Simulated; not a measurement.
**⁹¹Zr nuclear quadrupole resonance in ZrO₂**

Cell: a refined structure from the COD, its atoms then relaxed with PBE in this cell.

Space group P2_1/c (No. 14); a = 5.0590, b = 5.2097, c = 5.1763 Å, β = 98.28°.

```
site  Wyckoff  site symmetry       x       y       z
  Zr       4e              1  0.2768  0.0398  0.2111
  O5       4e              1  0.0854  0.3647  0.3166
  O9       4e              1  0.4449  0.7606  0.4859
```

One atom of each set is listed.

Computed with an electronic-structure code: DFT, r2SCAN, plane waves and PAW, scalar-relativistic, 500 eV cutoff, Γ-centred 4×4×4 k-points, Fermi–Dirac smearing 0.02 eV.

⁹¹Zr: I = 5/2, Q = -176.0 mb (year-2017 value). Static lattice, zero field.

**Question.** The simulated lines lie at 5.31, 9.35 MHz. What are |C_Q|, η and |V_zz| at Zr?

**Answer.** For I = 5/2 and η = 0 the lines are 3|C_Q|/20 and twice that; η pulls their ratio below 2. Here |C_Q| = 31.8 MHz, η = 0.33 and |V_zz| = 7.48 × 10²¹ V/m². The calculation gives V_zz positive; the lines don't show the sign. The site has 7 O at 2.03–2.21 Å.

At this cell the r2SCAN pressure is 7 GPa, so with r2SCAN the cell would grow if it were relaxed. Without spin–orbit coupling (the program notes it for Zr) the gradients can shift by some per cent, and by up to a factor of two, as the program warns.

Time and hardware: the run behind this (12 atoms in its input) took 45 s of wall time on one thread of Arm Neoverse V2. The command was `dft run input.yaml --threads 1 --pin off --max-ram 2560MiB --backend cpu --events-out ev --progress --plain --runs-dir out`. The host was shared, and the program was a development build.
